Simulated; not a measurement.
**Notes on CoAgO2**

```
Ag O Co
1.0
     3.06588    0.00000    0.00000
    -1.53294    2.65513    0.00000
    -1.53294    0.88504    6.25127
Ag O Co
1 2 1
Direct
  0.00000 0.00000 0.00000
  0.11120 0.88880 0.33360
  0.88880 0.11120 0.66640
  0.50000 0.50000 0.50000
```

Method: r2SCAN, no spin polarisation; PAW, plane waves to 500 eV, 10×10×10 Γ-centred mesh, fermi-dirac occupations (width 0.1 eV), atoms fixed.

(1) Metal or insulator? Give the gap.

(2) What is the character of the valence top and the conduction bottom?

(3) Where is the largest force?

(4) What is the formation energy?

(5) Describe some of the short contacts.

Origin: a known structure type with other elements, at an estimated volume, so it need not be a known compound. Caveats: no spin polarisation, so a magnetic state may lie lower; atoms or cell far from equilibrium.

Results:

(1) The gap is 0.97 eV, indirect (the least direct gap found is 1.26 eV). A semilocal functional usually gives too small a gap.

(2) Within 0.7 eV of the edges, the states project mainly on Co d (72 %) and O p (17 %) below the gap and on Co d (64 %) and O p (17 %) above it.

(3) The largest is on O2 (and as large on other atoms): 1.98 eV/Å, components (0.00, 0.00, 1.98). It makes 60° with the line to a nearest neighbour, Co4 at 2.05 Å.

(4) -0.81 eV an atom against the elements' usual phases (free molecules for gases, crystals otherwise, with no correction for O₂ or N₂), so it is bound against them; other compounds may still compete. Relaxing would lower it.

(5) O–Co at 2.05 Å: least valence density 0.49 e/Å³ and ELF 0.12 there. Ag–O at 2.09 Å: least valence density 0.62 e/Å³ and ELF 0.17 there. Both are smooth PAW fields, read partly inside the augmentation spheres.

The run behind this (4 atoms in its input) took 30 s (wall time) on one thread (processor not recorded). Launch command: `dft run input.yaml --threads 1 --pin off --max-ram 2560MiB --backend cpu --events-out ev --progress --plain --runs-dir out`. The program was a development build.
